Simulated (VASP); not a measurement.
**YN in VASP: one cell, several levels of theory**

Rocksalt YN is computed at one geometry. Runs: PBE, r2SCAN. The results are then set beside those of the unnamed code for the same cell.

The runs shown are made with VASP 6.6.1. PAW datasets, plane waves. Calculated at 0 K for a non-magnetic cell.

## Step 1: The system as given

The cell comes from an earlier relaxation with r2SCAN in another program.

The symmetry is Fm-3m (No. 225, cubic); conventional cell a = 4.896 Å, 14.67 Å³ an atom. Near Y stand 6 N at 2.45 Å; near N stand 6 Y at 2.45 Å.

Structure file:

```cif
data_structure
_symmetry_space_group_name_H-M 'Fm-3m'
_symmetry_Int_Tables_number 225
_cell_length_a 4.8961
_cell_length_b 4.8961
_cell_length_c 4.8961
_cell_angle_alpha 90.000
_cell_angle_beta 90.000
_cell_angle_gamma 90.000
_cell_volume 117.37
loop_
_atom_site_label
_atom_site_type_symbol
_atom_site_symmetry_multiplicity
_atom_site_Wyckoff_symbol
_atom_site_fract_x
_atom_site_fract_y
_atom_site_fract_z
_atom_site_occupancy
Y1 Y 4 a 0.00000 0.00000 0.00000 1
N1 N 4 b 0.50000 0.00000 0.00000 1
```

## Step 2: PBE at this geometry

INCAR reads:

```
ENCUT = 520.000000
SIGMA = 0.020000
EDIFF = 1.00e-07
GGA = PE
PREC = Accurate
IBRION = -1
ISIF = 2
ISMEAR = -1
NBANDS = 15
NELM = 120
NSW = 0
LASPH = .TRUE.
LCHARG = .FALSE.
LWAVE = .FALSE.
LREAL = .FALSE.
```

KPOINTS reads:

```
KPOINTS created by Atomic Simulation Environment
0
Gamma
10 10 10
0 0 0
```

KPOINTS_OPT reads:

```
special points
7
Reciprocal
0.0000000000 0.0000000000 0.0000000000 1
0.5000000000 0.0000000000 0.5000000000 1
0.6250000000 0.2500000000 0.6250000000 1
0.3750000000 0.3750000000 0.7500000000 1
0.5000000000 0.5000000000 0.5000000000 1
0.5000000000 0.2500000000 0.7500000000 1
0.0000000000 0.5000000000 0.5000000000 1
```

POSCAR reads:

```
Y  N
 1.0000000000000000
     0.0000000000000000    2.4480481426657112    2.4480481426657112
     2.4480481426657112    0.0000000000000000    2.4480481426657112
     2.4480481426657112    2.4480481426657112    0.0000000000000000
 Y   N
   1   1
Cartesian
  0.0000000000000000  0.0000000000000000  0.0000000000000000
  2.4480481426657112  2.4480481426657112  2.4480481426657112
```

Potentials: the recommended PBE PAW datasets, 16 valence electrons in the neutral cell.

Started as:

```bash
mpirun -np 1 vasp_std
```

Printed to the terminal (iteration lines stand in OSZICAR):

```text
POSCAR found type information on POSCAR Y N
 POSCAR found :  2 types and       2 ions
 LDA part: xc-table for (Slater+PW92), standard interpolation
 POSCAR, INCAR and KPOINTS ok, starting setup
 FFT: planning ... GRIDC
 FFT: planning ... GRID_SOFT
 FFT: planning ... GRID
 WAVECAR not read
 entering main loop
 Start KPOINTS_OPT (optional k-point list driver)
k-point batch [1-7\7]
```

OSZICAR:

```text
N       E                     dE             d eps       ncg     rms          rms(c)
DAV:   1     0.511698057186E+02    0.51170E+02   -0.83375E+03  1434   0.107E+03
DAV:   2    -0.190355794784E+02   -0.70205E+02   -0.63472E+02  1919   0.229E+02
DAV:   3    -0.218807460216E+02   -0.28452E+01   -0.28275E+01  1776   0.385E+01
DAV:   4    -0.219270672254E+02   -0.46321E-01   -0.46313E-01  1698   0.505E+00
DAV:   5    -0.219277305907E+02   -0.66337E-03   -0.66336E-03  1760   0.516E-01    0.307E+01
DAV:   6    -0.184964911067E+02    0.34312E+01   -0.88704E+00  1557   0.246E+01    0.330E+01
DAV:   7    -0.182575063790E+02    0.23898E+00   -0.55073E-01  1803   0.650E+00    0.237E+01
DAV:   8    -0.182556677347E+02    0.18386E-02   -0.25914E-01  2102   0.455E+00    0.996E+00
DAV:   9    -0.182278087150E+02    0.27859E-01   -0.41938E-02  1923   0.210E+00    0.173E+00
DAV:  10    -0.182282380651E+02   -0.42935E-03   -0.46297E-03  1550   0.601E-01    0.417E-01
DAV:  11    -0.182282636974E+02   -0.25632E-04   -0.24990E-04  1852   0.138E-01    0.279E-01
DAV:  12    -0.182282560013E+02    0.76961E-05   -0.18401E-05  1775   0.400E-02    0.693E-02
DAV:  13    -0.182282567657E+02   -0.76443E-06   -0.21474E-06  1487   0.141E-02    0.611E-03
DAV:  14    -0.182282568437E+02   -0.77969E-07   -0.18339E-07  1734   0.356E-03
   1 F= -.18228257E+02 E0= -.18228252E+02  d E =-.104273E-04
       N       E                     dE             ncg
DAV:   1     0.837489489487E+03   -0.46289E+04      210
DAV:   2     0.389182307966E+03   -0.44831E+03      287
DAV:   3     0.373438732847E+03   -0.15744E+02      252
DAV:   4     0.373209414975E+03   -0.22932E+00      253
DAV:   5     0.373207860057E+03   -0.15549E-02      252
DAV:   6     0.373207842631E+03   -0.17426E-04      267
DAV:   7     0.373207842423E+03   -0.20802E-06      237
DAV:   8     0.373207842421E+03   -0.18363E-08      203
```

The lines after F= are the extra pass for the points of KPOINTS_OPT, at fixed density; their E is not a total energy.

From OUTCAR:

```text
k-points           NKPTS =     47   k-points in BZ     NKDIM =     47   number of bands    NBANDS=     15

   NELECT =      16.0000    total number of electrons

   dimension x,y,z NGX =    28 NGY =   28 NGZ =   28
   dimension x,y,z NGXF=    56 NGYF=   56 NGZF=   56

  energy-cutoff  :      520.00
  volume of cell :       29.34
      direct lattice vectors                 reciprocal lattice vectors
     0.000000000  2.448048143  2.448048143    -0.204244349  0.204244349  0.204244349
     2.448048143  0.000000000  2.448048143     0.204244349 -0.204244349  0.204244349
     2.448048143  2.448048143  0.000000000     0.204244349  0.204244349 -0.204244349

 k-points in reciprocal lattice and weights: KPOINTS created by Atomic Simulation Env
   0.00000000  0.00000000  0.00000000       0.001
   0.10000000  0.00000000  0.00000000       0.008
   0.20000000  0.00000000  0.00000000       0.008
   0.30000000  0.00000000  0.00000000       0.008
   0.40000000  0.00000000  0.00000000       0.008
   0.50000000  0.00000000  0.00000000       0.004
   0.10000000  0.10000000  0.00000000       0.006
   0.20000000  0.10000000  0.00000000       0.024
[... 39 more k-points ...]

 E-fermi :   4.2251

 k-point     1 :       0.0000    0.0000    0.0000
  band No.  band energies     occupation
      1     -36.7233      2.00000
      2     -16.3701      2.00000
      3     -16.3701      2.00000
      4     -16.3701      2.00000
      5      -8.7753      2.00000
      6       4.1270      1.98531
      7       4.1270      1.98531
      8       4.1270      1.98531
      9       7.2613      0.00000
     10       7.2613      0.00000
     11       7.2613      0.00000
     12       8.2401      0.00000
     13       9.2294      0.00000
     14       9.2294      0.00000
     15      14.9473      0.00000

 k-point     2 :       0.1000    0.0000    0.0000
  band No.  band energies     occupation
      1     -36.7122      2.00000
      2     -16.4915      2.00000
      3     -16.3781      2.00000
      4     -16.3781      2.00000
      5      -8.6037      2.00000
      6       3.5026      2.00000
      7       3.7895      2.00000
      8       3.7895      2.00000
      9       7.3362      0.00000
     10       7.5051      0.00000
     11       7.5051      0.00000
     12       8.8204      0.00000
     13       9.7314      0.00000
     14       9.7314      0.00000
     15      15.5904      0.00000

 k-point     3 :       0.2000    0.0000    0.0000
  band No.  band energies     occupation
      1     -36.6832      2.00000
      2     -16.7902      2.00000
      3     -16.3990      2.00000
      4     -16.3990      2.00000
      5      -8.1648      2.00000
      6       2.3019      2.00000
      7       3.1059      2.00000
      8       3.1059      2.00000
      9       7.5564      0.00000
     10       8.1531      0.00000
     11       8.1531      0.00000
     12      10.0337      0.00000
     13      10.9312      0.00000
     14      10.9312      0.00000
     15      17.1104      0.00000

 k-point     4 :       0.3000    0.0000    0.0000
  band No.  band energies     occupation
      1     -36.6470      2.00000
      2     -17.1283      2.00000
      3     -16.4246      2.00000
      4     -16.4246      2.00000
      5      -7.6326      2.00000
      6       1.1598      2.00000
      7       2.4665      2.00000
      8       2.4665      2.00000
      9       8.1072      0.00000
     10       9.0781      0.00000
     11       9.0781      0.00000
     12      11.1070      0.00000
     13      12.3558      0.00000
     14      12.3558      0.00000
     15      18.0499      0.00000

 k-point     5 :       0.4000    0.0000    0.0000
  band No.  band energies     occupation
      1     -36.6175      2.00000
      2     -17.3820      2.00000
      3     -16.4450      2.00000
      4     -16.4450      2.00000
      5      -7.1981      2.00000
      6       0.3540      2.00000
      7       2.0410      2.00000
      8       2.0410      2.00000
      9       9.0194      0.00000
     10      10.0271      0.00000
     11      10.0271      0.00000
     12      11.3165      0.00000
     13      13.6322      0.00000
     14      13.6322      0.00000
     15      17.8447      0.00000

[... the tables of k-points 6 to 47 left out ...]

  Total        0.1489566      0.1489566      0.1489566     -0.0000000     -0.0000000      0.0000000
  in kB        8.1335537      8.1335537      8.1335537     -0.0000000     -0.0000000      0.0000000
  external PRESSURE =       8.1335537 kB  Pullay stress =       0.0000000 kB

 POSITION                                       TOTAL-FORCE (eV/Angst)
 -----------------------------------------------------------------------------------
      0.00000      0.00000      0.00000         0.000000     -0.000000      0.000000
      2.44805      2.44805      2.44805        -0.000000      0.000000     -0.000000
 -----------------------------------------------------------------------------------
    total drift:                                0.000000      0.000000      0.000000

  FREE ENERGIE OF THE ION-ELECTRON SYSTEM (eV)
  ---------------------------------------------------
  free  energy   TOTEN  =       -18.2282568437 eV

  energy  without entropy=      -18.2282464164  energy(sigma->0) =      -18.22825163
```

Hardware: 1 MPI rank of Intel Xeon Platinum 8488C, shared host.

The levels at the points of KPOINTS_OPT are read from vasprun.xml.

Levels at the named points, in eV from the top of band v (v: the last filled band by count, c: the next):

```csv
point,v−1,v,c,c+1
Γ,0.00,0.00,3.13,3.13
X,-0.39,-0.39,0.20,6.82
U,-1.59,-1.30,2.45,6.24
K,-1.59,-1.30,2.45,6.24
L,-2.23,-2.23,5.68,6.35
W,-1.54,-1.54,3.99,3.99
```

The PBE gap is 0.20 eV and indirect (Γ to X), with 0.59 eV as the least direct one. The pressure is 0.81 GPa; the forces vanish within 0.01 eV/Å.

## Step 3: Single point with r2SCAN

INCAR reads:

```
ENCUT = 520.000000
SIGMA = 0.010000
EDIFF = 1.00e-07
ALGO = Normal
METAGGA = R2SCAN
PREC = Accurate
IBRION = -1
ISIF = 2
ISMEAR = 0
NBANDS = 15
NELM = 120
NSW = 0
LASPH = .TRUE.
LCHARG = .TRUE.
LELF = .TRUE.
LWAVE = .FALSE.
LREAL = .FALSE.
```

KPOINTS is that of step 2.

KPOINTS_OPT is that of step 2.

POSCAR is that of step 2.

Started as:

```bash
mpirun -np 1 vasp_std
```

Printed to the terminal (iteration lines stand in OSZICAR):

```text
POSCAR found type information on POSCAR Y N
 POSCAR found :  2 types and       2 ions
 -----------------------------------------------------------------------------
|                                                                             |
|                                                                             |
|     You enforced a specific xc type in the INCAR file but a different       |
|     I HOPE YOU KNOW WHAT YOU ARE DOING!                                     |
|                                                                             |
 -----------------------------------------------------------------------------

 LDA part: xc-table for (None), standard interpolation
 POSCAR, INCAR and KPOINTS ok, starting setup
 FFT: planning ... GRIDC
 FFT: planning ... GRID_SOFT
 FFT: planning ... GRID
 WAVECAR not read
 entering main loop
 Start KPOINTS_OPT (optional k-point list driver)
k-point batch [1-7\7]
```

OSZICAR:

```text
N       E                     dE             d eps       ncg     rms          rms(c)
DAV:   1     0.332392910643E+02    0.33239E+02   -0.84932E+03  1426   0.109E+03
DAV:   2    -0.386643375238E+02   -0.71904E+02   -0.64965E+02  1954   0.235E+02
DAV:   3    -0.416317458714E+02   -0.29674E+01   -0.29461E+01  1811   0.398E+01
DAV:   4    -0.416726689151E+02   -0.40923E-01   -0.40917E-01  1606   0.486E+00
DAV:   5    -0.416731109995E+02   -0.44208E-03   -0.44208E-03  1725   0.430E-01    0.320E+01
DAV:   6    -0.332444338241E+02    0.84287E+01   -0.61204E+00  1697   0.225E+01    0.315E+01
DAV:   7    -0.334216703583E+02   -0.17724E+00   -0.41320E-01  1683   0.570E+00    0.209E+01
DAV:   8    -0.334456997007E+02   -0.24029E-01   -0.13230E-01  1987   0.332E+00    0.269E+00
DAV:   9    -0.334420483654E+02    0.36513E-02   -0.17888E-02  1669   0.106E+00    0.782E-01
DAV:  10    -0.334419731462E+02    0.75219E-04   -0.13309E-03  1634   0.414E-01    0.247E-01
DAV:  11    -0.334420100433E+02   -0.36897E-04   -0.19438E-04  1643   0.143E-01    0.751E-02
DAV:  12    -0.334420039630E+02    0.60803E-05   -0.35775E-05  1775   0.640E-02    0.360E-02
DAV:  13    -0.334420052882E+02   -0.13252E-05   -0.52765E-06  1641   0.223E-02    0.797E-03
DAV:  14    -0.334420051825E+02    0.10574E-06   -0.27364E-07  1816   0.452E-03    0.223E-03
DAV:  15    -0.334420051055E+02    0.76978E-07   -0.81604E-08  1408   0.292E-03
   1 F= -.33442005E+02 E0= -.33442005E+02  d E =-.240028E-27
       N       E                     dE             ncg
DAV:   1     0.786842250766E+03   -0.46796E+04      210
DAV:   2     0.316106752230E+03   -0.47074E+03      287
DAV:   3     0.299774135696E+03   -0.16333E+02      252
DAV:   4     0.299508785513E+03   -0.26535E+00      260
DAV:   5     0.299506964421E+03   -0.18211E-02      252
DAV:   6     0.299506943132E+03   -0.21289E-04      267
DAV:   7     0.299506942895E+03   -0.23769E-06      245
DAV:   8     0.299506942892E+03   -0.30916E-08      203
```

From OUTCAR:

```text
k-points           NKPTS =     47   k-points in BZ     NKDIM =     47   number of bands    NBANDS=     15

   NELECT =      16.0000    total number of electrons

   dimension x,y,z NGX =    28 NGY =   28 NGZ =   28
   dimension x,y,z NGXF=    56 NGYF=   56 NGZF=   56

  energy-cutoff  :      520.00
  volume of cell :       29.34
      direct lattice vectors                 reciprocal lattice vectors
     0.000000000  2.448048143  2.448048143    -0.204244349  0.204244349  0.204244349
     2.448048143  0.000000000  2.448048143     0.204244349 -0.204244349  0.204244349
     2.448048143  2.448048143  0.000000000     0.204244349  0.204244349 -0.204244349

 k-points in reciprocal lattice and weights: KPOINTS created by Atomic Simulation Env
   0.00000000  0.00000000  0.00000000       0.001
   0.10000000  0.00000000  0.00000000       0.008
   0.20000000  0.00000000  0.00000000       0.008
   0.30000000  0.00000000  0.00000000       0.008
   0.40000000  0.00000000  0.00000000       0.008
   0.50000000  0.00000000  0.00000000       0.004
   0.10000000  0.10000000  0.00000000       0.006
   0.20000000  0.10000000  0.00000000       0.024
[... 39 more k-points ...]

 E-fermi :   4.0669

 k-point     1 :       0.0000    0.0000    0.0000
  band No.  band energies     occupation
      1     -38.1945      2.00000
      2     -17.1817      2.00000
      3     -17.1817      2.00000
      4     -17.1817      2.00000
      5      -9.6539      2.00000
      6       3.9944      2.00000
      7       3.9944      2.00000
      8       3.9944      2.00000
      9       7.5678      0.00000
     10       7.5678      0.00000
     11       7.5678      0.00000
     12       8.8299      0.00000
     13       9.5787      0.00000
     14       9.5787      0.00000
     15      15.6111      0.00000

 k-point     2 :       0.1000    0.0000    0.0000
  band No.  band energies     occupation
      1     -38.1831      2.00000
      2     -17.3078      2.00000
      3     -17.1893      2.00000
      4     -17.1893      2.00000
      5      -9.4809      2.00000
      6       3.3940      2.00000
      7       3.6570      2.00000
      8       3.6570      2.00000
      9       7.6517      0.00000
     10       7.8162      0.00000
     11       7.8162      0.00000
     12       9.3952      0.00000
     13      10.0920      0.00000
     14      10.0921      0.00000
     15      16.2577      0.00000

 k-point     3 :       0.2000    0.0000    0.0000
  band No.  band energies     occupation
      1     -38.1531      2.00000
      2     -17.6175      2.00000
      3     -17.2090      2.00000
      4     -17.2090      2.00000
      5      -9.0398      2.00000
      6       2.2024      2.00000
      7       2.9633      2.00000
      8       2.9633      2.00000
      9       7.8950      0.00000
     10       8.4802      0.00000
     11       8.4803      0.00000
     12      10.6191      0.00000
     13      11.3326      0.00000
     14      11.3326      0.00000
     15      17.7764      0.00000

 k-point     4 :       0.3000    0.0000    0.0000
  band No.  band energies     occupation
      1     -38.1158      2.00000
      2     -17.9674      2.00000
      3     -17.2332      2.00000
      4     -17.2331      2.00000
      5      -8.5089      2.00000
      6       1.0540      2.00000
      7       2.3071      2.00000
      8       2.3071      2.00000
      9       8.4696      0.00000
     10       9.4300      0.00000
     11       9.4301      0.00000
     12      11.7061      0.00000
     13      12.8173      0.00000
     14      12.8174      0.00000
     15      18.6875      0.00000

 k-point     5 :       0.4000    0.0000    0.0000
  band No.  band energies     occupation
      1     -38.0853      2.00000
      2     -18.2296      2.00000
      3     -17.2525      2.00000
      4     -17.2525      2.00000
      5      -8.0795      2.00000
      6       0.2443      2.00000
      7       1.8681      2.00000
      8       1.8681      2.00000
      9       9.4126      0.00000
     10      10.4059      0.00000
     11      10.4059      0.00000
     12      11.8574      0.00000
     13      14.1470      0.00000
     14      14.1470      0.00000
     15      18.6017      0.00000

[... the tables of k-points 6 to 47 left out ...]

  Total        0.0026413      0.0026413      0.0026413      0.0000000      0.0000000      0.0000000
  in kB        0.1442248      0.1442248      0.1442248      0.0000000      0.0000000      0.0000000
  external PRESSURE =       0.1442248 kB  Pullay stress =       0.0000000 kB

 POSITION                                       TOTAL-FORCE (eV/Angst)
 -----------------------------------------------------------------------------------
      0.00000      0.00000      0.00000         0.000000     -0.000000     -0.000000
      2.44805      2.44805      2.44805        -0.000000      0.000000      0.000000
 -----------------------------------------------------------------------------------
    total drift:                                0.000000      0.000000      0.000000

  FREE ENERGIE OF THE ION-ELECTRON SYSTEM (eV)
  ---------------------------------------------------
  free  energy   TOTEN  =       -33.4420051055 eV

  energy  without entropy=      -33.4420051055  energy(sigma->0) =      -33.44200511
```

Hardware: 1 MPI rank of Intel Xeon Platinum 8488C, shared host.

The levels at the points of KPOINTS_OPT are read from vasprun.xml.

Band energies at the special points (eV, zero at the top of v, the last band that the electrons fill by count):

```csv
point,v−1,v,c,c+1
Γ,0.00,0.00,3.57,3.57
X,-0.41,-0.41,0.60,7.31
U,-1.61,-1.34,2.87,6.79
K,-1.61,-1.34,2.87,6.79
L,-2.28,-2.28,6.23,6.87
W,-1.54,-1.54,4.46,4.46
```

r2SCAN gives an indirect gap of 0.60 eV, from Γ to X; the least direct gap is 1.00 eV. Pressure: 0.01 GPa; the forces vanish within 0.01 eV/Å.

The maps below are laid out on this run's own conventional cell (a, b, c = 4.896, 4.896, 4.896 Å).

Density in a lattice plane of the grid's cell (edges 4.90 and 4.90 Å, at 0.000 of the third edge), which holds Y and N.

Values in e/Å³, 12 rows by 12 columns:
```
3.70 2.64 0.87 0.27 0.57 1.75 2.80 1.75 0.57 0.27 0.87 2.64
1.32 0.87 0.28 0.15 0.27 0.57 0.80 0.57 0.27 0.15 0.28 0.87
0.37 0.27 0.15 0.10 0.15 0.27 0.37 0.27 0.15 0.10 0.15 0.27
0.80 0.57 0.27 0.15 0.28 0.87 1.32 0.87 0.28 0.15 0.27 0.57
2.80 1.75 0.57 0.27 0.87 2.64 3.70 2.64 0.87 0.27 0.57 1.75
3.55 2.80 0.80 0.37 1.32 3.70 4.95 3.70 1.32 0.37 0.80 2.80
2.80 1.75 0.57 0.27 0.87 2.64 3.70 2.64 0.87 0.27 0.57 1.75
0.80 0.57 0.27 0.15 0.28 0.87 1.32 0.87 0.28 0.15 0.27 0.57
0.37 0.27 0.15 0.10 0.15 0.27 0.37 0.27 0.15 0.10 0.15 0.27
1.32 0.87 0.28 0.15 0.27 0.57 0.80 0.57 0.27 0.15 0.28 0.87
3.70 2.64 0.87 0.27 0.57 1.75 2.80 1.75 0.57 0.27 0.87 2.64
4.95 3.70 1.32 0.37 0.80 2.80 3.55 2.80 0.80 0.37 1.32 3.70
```
Columns run along the first of these edges and rows up along the second, over one cell in 12 and 12 even steps from the bottom left corner. Atoms in the plane (fractional): Y at (0.00, 0.00), Y at (0.50, 0.50), N at (0.00, 0.50), N at (0.50, 1.00).

ELF in the same plane.

Values, 12 rows by 12 columns:
```
0.69 0.71 0.49 0.17 0.72 0.81 0.68 0.81 0.72 0.17 0.49 0.71
0.59 0.49 0.18 0.12 0.55 0.72 0.75 0.72 0.55 0.12 0.18 0.49
0.20 0.17 0.12 0.08 0.12 0.17 0.20 0.17 0.12 0.08 0.12 0.17
0.75 0.72 0.55 0.12 0.18 0.49 0.59 0.49 0.18 0.12 0.55 0.72
0.68 0.81 0.72 0.17 0.49 0.71 0.69 0.71 0.49 0.17 0.72 0.81
0.07 0.68 0.75 0.20 0.59 0.69 0.61 0.69 0.59 0.20 0.75 0.68
0.68 0.81 0.72 0.17 0.49 0.71 0.69 0.71 0.49 0.17 0.72 0.81
0.75 0.72 0.55 0.12 0.18 0.49 0.59 0.49 0.18 0.12 0.55 0.72
0.20 0.17 0.12 0.08 0.12 0.17 0.20 0.17 0.12 0.08 0.12 0.17
0.59 0.49 0.18 0.12 0.55 0.72 0.75 0.72 0.55 0.12 0.18 0.49
0.69 0.71 0.49 0.17 0.72 0.81 0.68 0.81 0.72 0.17 0.49 0.71
0.61 0.69 0.59 0.20 0.75 0.68 0.07 0.68 0.75 0.20 0.59 0.69
```
Columns run along the first of these edges and rows up along the second, over one cell in 12 and 12 even steps from the bottom left corner. Atoms in the plane (fractional): Y at (0.00, 0.00), Y at (0.50, 0.50), N at (0.00, 0.50), N at (0.50, 1.00).

Both are smooth fields of the valence electrons: close to the nuclei they are not physical.

Outside the cores ELF peaks at 0.83 in the shell around N, 0.7 Å from N.

## Step 4: What came out

| level | gap (eV) | pressure (GPa) | unnamed code: gap (eV) | unnamed code: pressure (GPa) |
| --- | --- | --- | --- | --- |
| PBE | 0.20 | 0.81 | 0.20 | 0.98 |
| r2SCAN | 0.60 | 0.01 | 0.58 | -0.04 |

The gap spans 0.20 eV (PBE) to 0.60 eV (r2SCAN). At this one volume the pressure spans 0.0 GPa (r2SCAN) to 0.8 GPa (PBE): PBE wants the largest cell and r2SCAN the smallest. The two programs agree on the gap within 0.02 eV, far less than the spread between functionals. The two codes have different PAW datasets and cutoffs.
